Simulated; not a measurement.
What a trial cell of YN relaxes into

Computed with an electronic-structure code, DFT PBE, scalar-relativistic, plane waves, PAW. Cutoff 420 eV, Gaussian smearing, Γ-centred meshes. Cell and atoms relax first on a coarse mesh and then on a finer one. In between, the cell is made exact in the group found at 0.06 Å. In metals the finer mesh still leaves noise of several meV/atom or more. The steps can't lower the symmetry of their start. No spin polarisation in the relaxation; trial moments died out in a coarse test.

Recipe of this trial structure of YN: TaRu type (P4/mmm) distorted into a subgroup (Pmm2, No. 25) (largest shift (Å) 0.38). Its size is a rough estimate.

```cif
data_structure
_symmetry_space_group_name_H-M 'Pmm2'
_symmetry_Int_Tables_number 25
_cell_length_a 3.5159
_cell_length_b 4.6397
_cell_length_c 4.3710
_cell_angle_alpha 90.000
_cell_angle_beta 90.000
_cell_angle_gamma 90.000
_cell_volume 71.30
loop_
_atom_site_label
_atom_site_type_symbol
_atom_site_symmetry_multiplicity
_atom_site_Wyckoff_symbol
_atom_site_fract_x
_atom_site_fract_y
_atom_site_fract_z
_atom_site_occupancy
Y1 Y 1 d 0.50000 0.50000 0.02477 1
Y2 Y 1 c 0.50000 0.00000 0.55385 1
N1 N 1 a 0.00000 0.00000 0.00588 1
N2 N 1 b 0.00000 0.50000 0.41549 1
```

Formation energies are uncorrected and refer to the elements' standard structures at the same level (N₂ as a molecule).

Question: What does it relax into?

Answer: The symmetry goes from Pmm2 (No. 25) to Cmmm (No. 65), and the primitive cell from 4 to 2 atoms. The volume per atom shrinks by 6.4 %, from 17.8 to 16.7 Å³. The shortest distance goes from 2.45 Å (Y–N) to 2.36 Å (Y–N). The energy falls by about 0.67 eV/atom (the start's value is from the coarse mesh). The end is written in a standard setting, so origin, axes and order of atoms can differ from the start's. Conventional cell: a = 3.451 Å, b = 6.029 Å, c = 3.206 Å. Y has 4 N at 2.36 Å; N is surrounded by 4 Y at 2.36 Å.

```cif
data_structure
_symmetry_space_group_name_H-M 'P 1'
_symmetry_Int_Tables_number 1
_cell_length_a 3.4736
_cell_length_b 3.4736
_cell_length_c 3.2059
_cell_angle_alpha 90.000
_cell_angle_beta 90.000
_cell_angle_gamma 120.421
_cell_volume 33.36
loop_
_atom_site_label
_atom_site_type_symbol
_atom_site_fract_x
_atom_site_fract_y
_atom_site_fract_z
_atom_site_occupancy
Y1 Y 0.00000 0.00000 0.50000 1
N1 N 0.50000 0.50000 0.00000 1
```

Question: Give its energy and gap.

Answer: The energy over the elements is −0.97 eV/atom and the gap on the 18×18×18 mesh of the 2-atom cell is 0 eV (a metal).

A negative formation energy is needed for stability but isn't enough: competing phases decide.

The last run used Gaussian smearing of 0.10 eV. The zero gap may come from the functional, which often closes small gaps. A structure relaxed within its symmetry needn't be a true minimum. In all, the 4 runs took 6.2 min on 1 thread of Arm Neoverse N1 (shared host).
